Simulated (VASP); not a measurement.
## Si6H3C: single point with PBE

Si6H3C, a slab with vacuum:

```
Si H C
1.0
     7.68059    0.00000    0.00000
     0.00000    7.68059    0.00000
     0.00000    0.00000   22.80875
Si H C
24 12 4
Cartesian
  0.7301 0.3000 14.9588
  0.7301 3.5403 14.9588
  3.1101 0.3000 14.9588
  3.1101 3.5403 14.9588
  0.0000 1.9201 13.8510
  0.0000 5.7604 13.8510
  3.8403 1.9201 13.8510
  3.8403 5.7604 13.8510
  1.9201 1.9201 12.4932
  1.9201 5.7604 12.4932
  5.7604 1.9201 12.4932
  5.7604 5.7604 12.4932
  1.9201 0.0000 11.1355
  1.9201 3.8403 11.1355
  5.7604 0.0000 11.1355
  5.7604 3.8403 11.1355
  0.0000 0.0000 9.7778
  0.0000 3.8403 9.7778
  3.8403 0.0000 9.7778
  3.8403 3.8403 9.7778
  0.0000 1.9201 8.4200
  0.0000 5.7604 8.4200
  3.8403 1.9201 8.4200
  3.8403 5.7604 8.4200
  -1.1600 1.9201 7.5000
  1.1600 1.9201 7.5000
  -1.1600 5.7604 7.5000
  1.1600 5.7604 7.5000
  2.6803 1.9201 7.5000
  5.0003 1.9201 7.5000
  2.6803 5.7604 7.5000
  5.0003 5.7604 7.5000
  3.7101 0.6901 17.4888
  3.4101 3.1501 17.4888
  0.4301 0.6901 17.4888
  0.1301 3.1501 17.4888
  3.7101 1.2401 16.5588
  3.4101 2.6001 16.5588
  0.4301 1.2401 16.5588
  0.1301 2.6001 16.5588
```

The cell was built by a generator and needn't be a form met in nature.

* Program: VASP 6.6.1
* Task: single point
* Functional: PBE
* Potentials or basis: VASP PAW PBE potentials, release 64 (Si, H, C)
* Cutoff: 520 eV
* k mesh: 3 × 3 × 1
* Occupations: gaussian, width 0.05 eV
* Spin: no spin polarisation
* Dipole correction: yes
* Further INCAR settings: LREAL = Auto; ALGO = Fast; EDIFF = 1e-06; NBANDS = 88

```json
{"Largest force": "5.327 eV/Å", "Band gap on the k mesh": "0.95 eV, indirect (least direct gap 0.99 eV)"}
```

Forces in eV/Å, atoms in the order of the input:
```
Si   0.640 -3.148  1.338
Si  -0.265  3.074  1.747
Si   0.265 -3.074  1.747
Si  -0.640  3.148  1.338
Si  -1.677  0.048 -5.056
Si   0.903 -0.134  1.440
Si   1.677 -0.048 -5.056
Si  -0.903  0.134  1.440
Si   0.000  0.000 -1.255
Si   0.000  0.000 -0.358
Si   0.000  0.000  0.155
Si   0.000  0.000  0.317
Si   0.042  0.201 -0.108
Si  -0.042 -0.201 -0.108
Si  -0.027  0.099 -0.020
Si   0.027 -0.099 -0.020
Si   0.126 -0.117 -0.172
Si   0.131  0.112 -0.184
Si  -0.131 -0.112 -0.184
Si  -0.126  0.117 -0.172
Si  -0.087  0.009  0.081
Si  -0.163 -0.007  0.029
Si   0.087 -0.009  0.081
Si   0.163  0.007  0.029
H    0.120 -0.004 -0.007
H   -0.107 -0.004  0.018
H    0.123  0.004 -0.031
H   -0.107  0.002  0.019
H    0.107  0.004  0.018
H   -0.120  0.004 -0.007
H    0.107 -0.002  0.019
H   -0.123 -0.004 -0.031
H    0.398 -0.017  0.679
H    0.015  0.071  0.692
H   -0.015 -0.071  0.692
H   -0.398  0.017  0.679
C   -1.777  0.986 -0.295
C    1.274 -1.301  0.401
C   -1.274  1.301  0.401
C    1.777 -0.986 -0.295
```

Levels at points of the mesh, in eV from the valence-band top:
| k point | band 58 | band 59 | band 60 | band 61 | band 62 | band 63 | band 64 | band 65 | band 66 | band 67 |
| --- | --- | --- | --- | --- | --- | --- | --- | --- | --- | --- |
| (0.00, 0.00, 0.00) | -0.61 | -0.54 | -0.46 | -0.33 | -0.04 | 0.95 | 1.40 | 1.51 | 1.60 | 2.04 |

Wall time 16 min on 1 thread of AMD EPYC 9R45 (Zen 5), with other jobs on the host, peak memory 1.4 GiB.

Expect the measured gap to be larger: semilocal functionals such as PBE lack the derivative discontinuity.
